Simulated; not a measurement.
The calculation used DFT PBE, scalar-relativistic, plane waves, PAW. The screen uses 420 eV, coarse Γ-centred meshes (up to 0.6 Å⁻¹ on the start cell), Gaussian smearing of 0.2 eV, tolerances of 0.08 eV/Å and 0.8 GPa and 16 steps at most, with the symmetry of each start kept. No spin polarisation. Energies are free energies per atom, good to about 0.1 eV/atom between metallic cells, end volumes are rough, and groups of ends are read at 0.1 Å.

Two unrelaxed guesses for HfTe3W3:

A.

Space group P4mm (No. 99). a = 4.533 Å, b = 4.533 Å, c = 8.241 Å, α = 90.00°, β = 90.00°, γ = 90.00°
```csv
atom,site,symmetry,x,y,z
Hf,1a,4mm,0.0000,0.0000,0.0836
Te,1a,4mm,0.0000,0.0000,0.8009
Te,2c,2mm.,0.5000,0.0000,0.2095
W,2c,2mm.,0.5000,0.0000,0.6259
W,1a,4mm,0.0000,0.0000,0.3931
```

B.

Space group P6_3/m (No. 176). a = 9.200 Å, b = 9.200 Å, c = 4.550 Å, α = 90.00°, β = 90.00°, γ = 120.00°
```
atom  site  symmetry       x       y       z
  Hf    2d      -6.. 0.6667  0.3333  0.2500
  Te    6h       m.. 0.0600  0.3700  0.2500
   W    6h       m.. 0.8440  0.0310  0.2500
```

Task: Does the order of the two change on relaxation?

Result: As given, B is lower by 1.38 eV/atom. Relaxed, B is lower by 0.65 eV/atom, so the order holds. A goes from P4mm at 24.2 Å³/atom to P4mm at 28.7 Å³/atom and gains 0.96 eV/atom. B goes from P6_3/m at 23.8 Å³/atom to P6_3/m at 21.4 Å³/atom and gains 0.23 eV/atom. The closest pair in A goes from Hf–Te at 2.33 Å to W–W at 2.65 Å. The closest pair in B goes from Te–W at 2.73 Å to W–W at 2.71 Å. At the end: counting Te atoms around Hf and W (those within 1.25 times the shortest such distance or 1.15 times the sum of covalent radii; a plus sign parts nearer from farther groups; a slash parts the counts of unlike sites), A has Hf 5, W 1+2/5 and B has Hf 6+3, W 4.

Spin–orbit coupling, which can matter for Hf, Te and W, is left out.

Cost: of two of the runs behind this (PBE cell relaxation; inputs of 7 to 14 atoms), the shorter took 4.7 min of wall time and the longer 7.9 min, on one thread of Intel Xeon at 2.5 GHz (Skylake/Cascade Lake). Launch command: `dft run input.yaml --threads 1 --pin off --max-ram 2560MiB --backend cpu --events-out ev --progress --plain --runs-dir out`. The hosts were shared, and the program was a development build.
